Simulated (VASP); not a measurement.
Runs of VASP 6.6.1 on MoP. It takes space group Fm-3m (No. 225, cubic). Conventional cell: a = 5.305 Å, b = 5.305 Å, c = 5.305 Å, α = 90.00°, β = 90.00°, γ = 90.00°. Mo (site symmetry m-3m) has 6 P at 2.65 Å as nearest neighbours. Around P (site symmetry m-3m) lie 6 Mo at 2.65 Å. The cell was built by a generator and needn't be a form met in nature.

```csv
level,pressure (GPa),relaxed volume (Å³/atom)
optB86b-vdW,0.1,15.07
optPBE-vdW,0.0,(b)
vdW-DF2,0.0,16.54
vdW-DF,0.0,(a)
vdW-DF-cx,0.0,14.90
rev-vdW-DF2,0.0,15.09
```

Alike in all rows: task relaxation of cell and atoms; potentials or basis VASP PAW PBE potentials, release 64 (Mo_sv, P); no spin polarisation; cell relaxed; k mesh 9 × 9 × 9; cutoff (eV) 600; smearing fermi-dirac 0.05 eV.

Question: Fill in the values left out.

Answer: (a) 15.84; (b) 15.46.

Caveats: the PAW data sets were made with another functional, which shifts forces and pressure a little; the volume moved by over 15 % at a fixed basis, so the end points are rough (some runs).

Timing: 6 timed runs behind this (inputs of 2 atoms) took 3.8 to 6.5 min of wall time each (median 4.8 min), on one MPI rank of Intel Xeon Platinum 8488C (Sapphire Rapids). The hosts were shared with other jobs.
